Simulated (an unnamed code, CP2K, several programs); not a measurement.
**What each method gives for AgTlS₂ (ordering on zincblende)**

AgTlS₂ as one 8-atom ordering (R3m) on the zincblende lattice, relaxed with r2SCAN in the unnamed code, was computed with several methods. Space group R3m (No. 160), trigonal; a = 4.189 Å, c = 41.530 Å in the conventional setting, 26.30 Å³ an atom. Ag is surrounded by 4 S at 2.46–2.61 Å; Ag is surrounded by 4 S at 2.45–2.55 Å; Tl is surrounded by 4 S at 2.46–2.71 Å; Tl is surrounded by 4 S at 2.65–2.80 Å; S is surrounded by 4 Ag at 2.45–2.46 Å; S is surrounded by 1 Tl at 2.46 Å and 3 Ag at 2.55 Å; S is surrounded by 4 Tl at 2.71–2.80 Å; S is surrounded by 1 Ag at 2.61 Å and 3 Tl at 2.65 Å. Spin-unpolarised throughout. Whether this structure exists isn't addressed.

```
CELL_PARAMETERS angstrom
2.09455 1.20929 13.84324
-2.09455 1.20929 13.84324
0.00000 -2.41858 13.84324
ATOMIC_POSITIONS crystal
Ag 0.99047 0.99047 0.99047
Ag 0.25467 0.25467 0.25467
Tl 0.50951 0.50951 0.50951
Tl 0.74618 0.74618 0.74618
S 0.31362 0.31362 0.31362
S 0.56873 0.56873 0.56873
S 0.81358 0.81358 0.81358
S 0.05324 0.05324 0.05324
```

Gaps and times are for a single point on this cell; volume and bulk modulus come from each method's own relaxation or energy curve at fixed shape, which is too stiff where a cell has free coordinates or axes. Times are rough, from shared hosts (Arm Neoverse V1), and each method has its own mesh and cell size. A double dagger marks a value from a curve with shape and coordinates held. Gaps from k meshes are read at a limited set of points (mesh, symmetry points, PBE's band edges), so each method's own least gap may be somewhat smaller. Minimal bases can be far off for gaps. d marks a direct gap, i an indirect one (no mark: not told apart), a dash a value that wasn't computed or didn't pass its checks.

```tsv
method	kind	gap (eV)	own volume (Å³/atom)	bulk modulus (GPa)	atoms computed	processor time
light PBE (260 eV, its own mesh)	light plane-wave	overlap 0.44	–	–	8	12 s
PBE	semilocal	overlap 0.48	27.10	45‡	8	77 s
r2SCAN	semilocal	overlap 0.49	26.30	52‡	8	2.9 min
PBE/SZV (CP2K)	small basis	overlap 0.45	27.43‡	61‡	8	–
PBE/DZVP (CP2K)	small basis	overlap 0.41	27.51‡	43‡	8	–
```

Volumes against r2SCAN's: PBE +3.1 %.

With PBE and r2SCAN the bands overlap or touch, or nearly. Semilocal functionals can close a real gap, so this doesn't show a metal; small gaps of other methods may in turn close between the points read or with spin-orbit coupling, and the solid may be a semimetal.

No spin-orbit coupling is included; it can move band edges with weight on the heavy atoms by tenths of an eV.
